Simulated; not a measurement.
The cell is a free-standing honeycomb monolayer of BP; cell and atoms were relaxed with r2SCAN. In-plane lattice: a = 3.204 Å, b = 3.204 Å, γ = 120.0°; thickness between the outer nuclei 0.00 Å. Around B lie 3 P at 1.85 Å; around P lie 3 B at 1.85 Å.

5 runs of a PAW code on this cell differ in the functional (and in the settings that go with it). Levels are in eV from each run's valence top; v1 is the last filled band, c1 the first empty one.

Run A, mean stress -0.2 N/m (compression positive):

| point | v4 | v3 | v2 | v1 | c1 | c2 |
| --- | --- | --- | --- | --- | --- | --- |
| Γ | -15.53 | -4.91 | -2.15 | -2.15 | 4.84 | 5.72 |
| M | -12.38 | -9.61 | -4.35 | -1.26 | 2.61 | 4.26 |
| K | -11.64 | -9.19 | -7.23 | 0.00 | 1.96 | 7.71 |

Run B, mean stress +0.6 N/m (compression positive):

| point | v4 | v3 | v2 | v1 | c1 | c2 |
| --- | --- | --- | --- | --- | --- | --- |
| Γ | -13.73 | -4.18 | -1.66 | -1.66 | 3.74 | 4.67 |
| M | -10.92 | -8.36 | -3.66 | -1.06 | 1.46 | 2.86 |
| K | -10.27 | -7.93 | -6.30 | 0.00 | 0.89 | 6.37 |

Run C, mean stress -1.5 N/m (compression positive):

| point | v4 | v3 | v2 | v1 | c1 | c2 |
| --- | --- | --- | --- | --- | --- | --- |
| Γ | -13.67 | -4.22 | -1.68 | -1.68 | 3.74 | 4.62 |
| M | -10.89 | -8.31 | -3.67 | -1.08 | 1.39 | 2.81 |
| K | -10.26 | -7.83 | -6.35 | 0.00 | 0.83 | 6.20 |

Run D, mean stress 0.0 N/m (compression positive):

| point | v4 | v3 | v2 | v1 | c1 | c2 |
| --- | --- | --- | --- | --- | --- | --- |
| Γ | -14.46 | -4.39 | -1.73 | -1.73 | 4.18 | 4.98 |
| M | -11.45 | -8.84 | -3.85 | -1.10 | 1.66 | 3.17 |
| K | -10.73 | -8.46 | -6.58 | 0.00 | 1.08 | 6.79 |

Run E, mean stress -0.2 N/m (compression positive):

| point | v4 | v3 | v2 | v1 | c1 | c2 |
| --- | --- | --- | --- | --- | --- | --- |
| Γ | -15.07 | -4.66 | -1.91 | -1.91 | 4.54 | 5.53 |
| M | -11.95 | -9.27 | -4.09 | -1.17 | 2.08 | 3.66 |
| K | -11.21 | -8.88 | -6.92 | 0.00 | 1.46 | 7.24 |

Q: Match the runs to LDA, PBE, r2SCAN, r2SCANh, PBE0.

A: A is PBE0, B is PBE, C is LDA, D is r2SCAN, E is r2SCANh. In order of the gap: LDA 0.83, PBE 0.89, r2SCAN 1.08, r2SCANh 1.46, PBE0 1.96 eV.

These are computed values for a spin-unpolarised cell that may be hypothetical; none is a measurement.

The program warns that its thresholds are loose for a hybrid's stress.

The meshes of the hybrids are coarse, so their gaps aren't converged to the digits shown.

Wall time of the runs with 2 atoms in the input: LDA single point, 1.9 s on 2 threads; PBE band structure, 2.6 s on 2 threads; r2SCAN single point, 5.8 s on 2 threads; r2SCAN relaxation, 34 s on one NVIDIA H100 GPU, with 2 threads; r2SCANh single point, 34 s on one NVIDIA H100 GPU, with 2 threads; PBE relaxation, 68 s on one NVIDIA H100 GPU, with 2 threads; PBE0 single point, 70 s on one NVIDIA H100 GPU, with 2 threads. They ran on 2 threads of AMD EPYC 7R13 (Zen 3), plus one NVIDIA H100 GPU for 4 of the runs. Each time covers all that its run computed. The hosts were shared, so the times are rough. The program was a development build.
